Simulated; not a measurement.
**Pd, diamond: geometry optimisation**

The calculation used DFT, BLYP, plane waves (420 eV) with PAW, scalar-relativistic. (PAW data from PBE, frozen cores regenerated.)

k-point mesh 10×10×10, Fermi-Dirac smearing 0.1 eV, no spin polarisation. Cell and atoms relax.

Starting structure:

```
Pd
1.0
     0.00000    2.70823    2.70823
     2.70823    0.00000    2.70823
     2.70823    2.70823    0.00000
Pd
2
Direct
  0.12500 0.12500 0.12500
  0.87500 0.87500 0.87500
```

**Question.** The pressure at the start is 31.5 GPa. By how much does the volume change?

**Answer.** From 19.86 to 26.12 Å³ per atom, 31.5 %. The final cell has a = 5.934 Å.

**Question.** How much energy does the relaxation gain?

**Answer.** 461.7 meV per atom.

Run time: the BLYP relaxation behind this (2 atoms in its input) needed 8.1 s of wall time on 2 threads of Intel Xeon 6975P-C (Granite Rapids). The host was shared, so the time is rough. The program was a development build.
